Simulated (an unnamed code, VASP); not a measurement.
## One calculation of MoS2, two programs

File INCAR:

```
SYSTEM = MoS2
ALGO     = Fast           ! electronic algorithm
DIPOL    = 0.5 0.5 0.294
EDIFF    = 1E-7           ! SCF threshold, eV
ENCUT    = 520            ! plane-wave cutoff, eV
GGA      = PE             ! functional
IDIPOL   = 3            
ISIF     = 2              ! what is computed and relaxed
ISMEAR   = 0              ! smearing method
LASPH    = .True.         ! aspherical terms in the spheres
LCHARG   = .False.        ! write CHGCAR
LDIPOL   = .True.       
LREAL    = .False.        ! projectors in reciprocal space
LWAVE    = .False.        ! write WAVECAR
NBANDS   = 20             ! bands
NELM     = 100            ! most SCF steps
PREC     = Accurate       ! precision mode
SIGMA    = 0.01           ! smearing width, eV
```

Contents of KPOINTS:

```
k-points
0
Gamma
  9 9 1
  0 0 0
```

The input POSCAR:

```
MoS2
1.0
    3.1838783761      0.0000000000      0.0000000000
   -1.5919391881      2.7573195563      0.0000000000
    0.0000000000      0.0000000000     30.5725179208
Mo S
1 2
Direct
    0.3333333333      0.6666666667      0.2943820337
    0.6666666667      0.3333333333      0.3451609945
    0.6666666667      0.3333333333      0.2436030729
```

Input for the unnamed code:

```yaml
crystal:
  lattice:
    - [3.1838783761, 0.0, 0.0]
    - [-1.5919391881, 2.7573195563, 0.0]
    - [0.0, 0.0, 30.5725179208]
  atoms:
    - { symbol: Mo, position: [0.3333333333, 0.6666666667, 0.2943820337] }
    - { symbol: S, position: [0.6666666667, 0.3333333333, 0.3451609945] }
    - { symbol: S, position: [0.6666666667, 0.3333333333, 0.2436030729] }
  periodic: [true, true, false]
kpoints:
  mp_grid: { grid: [9, 9, 1] }
hamiltonian:
  xc: pbe
scf:
  occupations: { method: fixed }
output:
  optics:
    e_range: [0, 13]
    de: 0.05
    sigma: 0.1
    bands: { spectra_wanted_up_to: 13 }
    scissors: 0.455
```

Alike in both runs: task single point; functional PBE; k mesh 9 × 9 × 1; no spin polarisation.

|  | VASP | unnamed code |
| --- | --- | --- |
| version | VASP 6.6.1 | unnamed code |
| potentials or method | VASP PAW PBE potentials, release 64 (Mo_sv, S) | plane waves, PAW |
| plane-wave cutoff (eV) | 520 | 420 |
| occupations | gaussian, width 0.01 eV | fixed |
| valence electrons in the cell | 26 | 26 |

```tsv
	VASP	unnamed code	unnamed code less VASP
gap on the k mesh at the Fermi level (eV)	1.61	1.59	-0.012
```

A hybrid or GW would open this gap; PBE tends to underestimate it.

Cost of the runs:

- unnamed code: 20 s of wall time on 4 threads of an Arm Neoverse V1, started by `dft run input.yaml --threads 4 --pin off --max-ram 5529MiB --backend cpu --events-out ev --progress --plain --runs-dir out`.

Each time is that of a single run on a shared host, so it is rough. A run may also have computed things that aren't shown. The unnamed code was a development build. These times show the scale of the cost.
